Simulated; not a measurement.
## A strain series on YN (rocksalt): xy shear, engineering strain (angle)

YN in the rocksalt structure, relaxed with r2SCAN in a PAW code, then strained (xy shear, engineering strain (angle); angles, axes as in the cell below) with the atoms relaxed again within the symmetry that is left. Space group Fm-3m (No. 225), cubic; a = 4.896 Å in the conventional setting, 14.67 Å³ an atom. Around Y lie 6 N at 2.45 Å; around N lie 6 Y at 2.45 Å. The values are computed, spin-unpolarised, and not measurements.

```yaml
crystal:
  lattice:
    - [0.00000, 2.44805, 2.44805]
    - [2.44805, 0.00000, 2.44805]
    - [2.44805, 2.44805, 0.00000]
  atoms:
    - { symbol: Y, position: [0.00000, 0.00000, 0.00000] }
    - { symbol: N, position: [0.50000, 0.50000, 0.50000] }
```

Gaps are the least over each mesh (r2SCAN 10×10×10, HSE06 6×6×6 when unstrained) and the special points, which keep their unstrained names; stress is the change from the unstrained cell, compression positive.

```
strain (%)  gap, r2SCAN (eV)  gap, HSE06 (eV)  edges, HSE06  xy stress, r2SCAN (GPa)  energy rise, r2SCAN (meV/atom)
     -4.32             0.463            0.975         Γ → X                    +5.69                            11.2
     -0.34             0.574            1.087         Γ → X                    +0.45                             0.1
       0.0             0.582            1.094         Γ → X                     0.00                             0.0
     +1.86             0.536            1.048         Γ → X                    -2.45                             2.1
```

The meshes of the hybrids are coarse, so their gaps aren't converged to the digits shown.

Wall times with 2 atoms in the input: r2SCAN single point (4 runs), 1.6 to 8.1 s each; HSE06 single point (4 runs), 12 to 88 s each. They ran on 2 to 4 threads of Arm Neoverse N1 or Arm Neoverse V1 (where recorded). Launch command of the longest: `dft run input.yaml --threads 4 --pin off --max-ram 3686MiB --backend cpu --events-out ev --progress --plain --runs-dir out`. The times give a sense of scale, and aren't a controlled comparison. Some hosts were shared, and the program was a development build.
